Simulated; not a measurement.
**Yb, simple cubic: geometry optimisation**

Theory: DFT, PBE, plane waves (420 eV) with PAW, scalar-relativistic.

k-point mesh 9×9×9, Fermi-Dirac smearing 0.1 eV, no spin polarisation. Cell and atoms relax.

Starting structure:

```
Yb
1.0
     3.54590    0.00000    0.00000
     0.00000    3.54590    0.00000
     0.00000    0.00000    3.54590
Yb
1
Direct
  0.00000 0.00000 0.00000
```

Question: The pressure at the start is -1.2 GPa. By how much does the volume change?

Answer: From 44.58 to 38.94 Å³ per atom, -12.7 %. The final cell has a = 3.390 Å.

Question: How much energy does the relaxation gain?

Answer: 22.7 meV per atom.

Path of the relaxation (the plane waves are chosen anew near the end, which can shift the energy a little):

| step | E − E(final) (meV/atom) | V (Å³/atom) | P (GPa) | max force (eV/Å) |
| --- | --- | --- | --- | --- |
| 0 | 22.69 | 44.584 | -1.16 | 0.000 |
| 1 | 12.44 | 43.068 | -0.91 | 0.000 |
| 2 | -0.88 | 38.279 | 0.23 | 0.000 |
| 3 | -1.09 | 39.150 | -0.03 | 0.000 |
| 4 | 0.05 | 39.150 | -0.06 | 0.000 |
| 5 | -0.06 | 38.943 | -0.01 | 0.000 |
| 6 | 0.00 | 38.943 | -0.01 | 0.000 |

Cost: the PBE relaxation behind this needed 13 s (wall time) on one thread (processor not recorded). The program was a development build.
